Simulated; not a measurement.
C started at a second open point in 4H-SiC, 257 atoms, charge 0

All numbers come from an electronic-structure code (PAW, plane waves, no spin–orbit coupling) at the single k point (¼, ¼, ¼) without its symmetry partners. The atoms were relaxed with PBEsol in a fixed cell; other functionals are single points on those atoms unless said otherwise. The valence top and gap of the host come from its small cell on a dense mesh, with the band extrema sought between the mesh points, lined up by the mean potential, PBEsol gap 2.12 eV, HSE06 gap 3.14 eV.

Cell: a = 12.312 Å, b = 10.663 Å, c = 20.152 Å, α = 90.00°, β = 90.00°, γ = 90.00°.

Nearest atoms after relaxation, from the placed atom (for vacancies from the middle of the vacant sites): C at 1.54 Å, C at 1.67 Å, Si at 1.71 Å, Si at 2.08 Å, Si at 2.20 Å, C at 2.57 Å, C at 2.66 Å, Si at 2.71 Å.

Chemical potentials μ are those of reference phases of the elements at zero temperature by the same functional (the usual solids, diamond for C, grey Sn, and the molecules H2, N2, O2, F2, Cl2, Br2 and S8).

```csv
functional,E(defect) − E(host) − Σ nμ + q·E_VBM (eV),monopole (eV),alignment (eV),formation energy at E_F = VBM (eV),moment (μB),"wall time, shared host"
PBEsol,7.00,0.00,0.00,7.00,0 (no spin),78 s on NVIDIA GB300 (relaxation)
HSE06,7.59,0.00,0.00,7.59,0 (no spin),4.1 min on NVIDIA GB300
```

HSE06 one-electron levels near the gap (the ten most localised at most), from the host's valence top:

| level (eV) | spin | filling | atoms sharing it | element of the atom with most weight |
| --- | --- | --- | --- | --- |
| -0.24 | both | 2.00 | 186.9 | spread |
| -0.18 | both | 2.00 | 188.1 | spread |
| -0.10 | both | 2.00 | 180.4 | spread |
| 0.36 | both | 2.00 | 9.0 | C |
| 0.81 | both | 2.00 | 10.2 | C |
| 3.11 | both | 0.00 | 23.1 | Si |

All elements are taken at their own reference at once; growth conditions shift these energies, within the limits that competing phases set.

One k point and a cell of this size can leave errors of several tenths of an eV in such numbers.
